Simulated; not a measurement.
# An added Ag started as a split pair with a Zn atom in zincblende ZnS, 65 atoms, charge +1

All numbers come from an electronic-structure code (PAW, plane waves, no spin–orbit coupling) at the single k point (¼, ¼, ¼) without its symmetry partners. The atoms were relaxed with PBEsol in a fixed cell; other functionals are single points on those atoms unless said otherwise. The valence top and gap of the host come from its small cell on a dense mesh, with the band extrema sought between the mesh points, lined up by the mean potential, PBEsol gap 2.09 eV, HSE06 gap 3.46 eV. The charge correction uses an assumed dielectric constant of 8.3.

Relaxed structure:

```
Zn S Ag
1.0
    10.71254    0.00000    0.00000
     0.00000   10.71254    0.00000
     0.00000    0.00000   10.71254
Zn S Ag
32 32 1
Cartesian
  10.6920 10.6954 0.0228
  0.0066 0.0102 5.3608
  0.0040 5.3511 10.7080
  10.7070 5.3195 5.3981
  5.3473 0.0074 10.7081
  5.3158 10.7108 5.3979
  5.3148 5.3185 0.0051
  5.2074 5.2110 5.5035
  2.6543 2.6579 0.0194
  2.6317 2.6354 5.3637
  2.6293 7.9987 10.7087
  2.6423 8.0319 5.3942
  7.9949 2.6329 10.7087
  8.0285 2.6458 5.3944
  8.0277 8.0312 0.0092
  8.1445 8.1482 5.5097
  2.6292 0.0087 2.7155
  2.6550 10.6949 8.0560
  2.6417 5.3181 2.6821
  2.6266 5.3513 8.0819
  8.0317 10.7113 2.6800
  7.9972 0.0094 8.0870
  8.1433 5.2134 2.5776
  8.0317 5.3184 8.0722
  0.0051 2.6331 2.7154
  10.6912 2.6584 8.0562
  10.7076 8.0352 2.6799
  0.0061 8.0011 8.0870
  5.3146 2.6452 2.6820
  5.3477 2.6303 8.0821
  5.2098 8.1470 2.5776
  5.3144 8.0353 8.0721
  1.3152 1.3189 1.3519
  1.3157 1.3193 6.7226
  1.3139 6.6725 1.3553
  1.3148 6.6763 6.7170
  6.6689 1.3176 1.3553
  6.6726 1.3186 6.7170
  6.6684 6.6720 1.3219
  6.6750 6.6786 6.7549
  3.9890 3.9927 1.3529
  3.9241 3.9278 6.7854
  3.9225 9.4212 1.2896
  3.9908 9.3553 6.7172
  9.4175 3.9262 1.2895
  9.3516 3.9944 6.7173
  9.3516 9.3552 1.3548
  9.4262 9.4300 6.7920
  3.9913 1.3187 4.0374
  3.9843 1.3177 9.3919
  3.9576 6.6726 4.0349
  3.9902 6.6749 9.3916
  9.3516 1.3199 4.0364
  9.3580 1.3201 9.3955
  9.3908 6.6807 4.0404
  9.3515 6.6739 9.3946
  1.3149 3.9950 4.0374
  1.3141 3.9879 9.3920
  1.3162 9.3552 4.0364
  1.3166 9.3617 9.3956
  6.6690 3.9612 4.0349
  6.6713 3.9939 9.3917
  6.6771 9.3947 4.0404
  6.6701 9.3550 9.3946
  6.6781 6.6818 4.0433
```

Chemical potentials μ are those of reference phases of the elements at zero temperature by the same functional (the usual solids, diamond for C, grey Sn, and the molecules H2, N2, O2, F2, Cl2, Br2 and S8).

```csv
functional,E(defect) − E(host) − Σ nμ + q·E_VBM (eV),monopole (eV),alignment (eV),formation energy at E_F = VBM (eV),moment (μB),"wall time, shared host"
PBEsol,0.72,0.23,0.18,1.13,0 (no spin),16 s on NVIDIA H100 (relaxation)
```

Estimate the formation energy and moment that HSE06 gives on these atoms.

0.79 eV at E_F = VBM (0.38 eV before the monopole term 0.23 eV and the alignment 0.18 eV), moment 0 (no spin).

How does the monopole term follow by hand for this cubic cell?

q²·α·e²/(4πε₀)/(2εL) with the Madelung constant α = 2.837 and e²/4πε₀ = 14.40 eV·Å: 1 × 2.837 × 14.40 / (2 × 8.3 × 10.713) = 0.23 eV.

HSE06 one-electron levels near the gap (the ten most localised at most), from the host's valence top, not corrected for the charge's images:

```
level (eV)  spin  filling  atoms sharing it  element of the atom with most weight
     -0.28  both     2.00              26.8                                spread
     -0.28  both     2.00              26.9                                spread
     -0.04  both     2.00              47.1                                spread
     -0.04  both     2.00              47.2                                spread
```

All elements are taken at their own reference at once; growth conditions shift these energies, within the limits that competing phases set.

One k point and a cell of this size can leave errors of several tenths of an eV in such numbers.
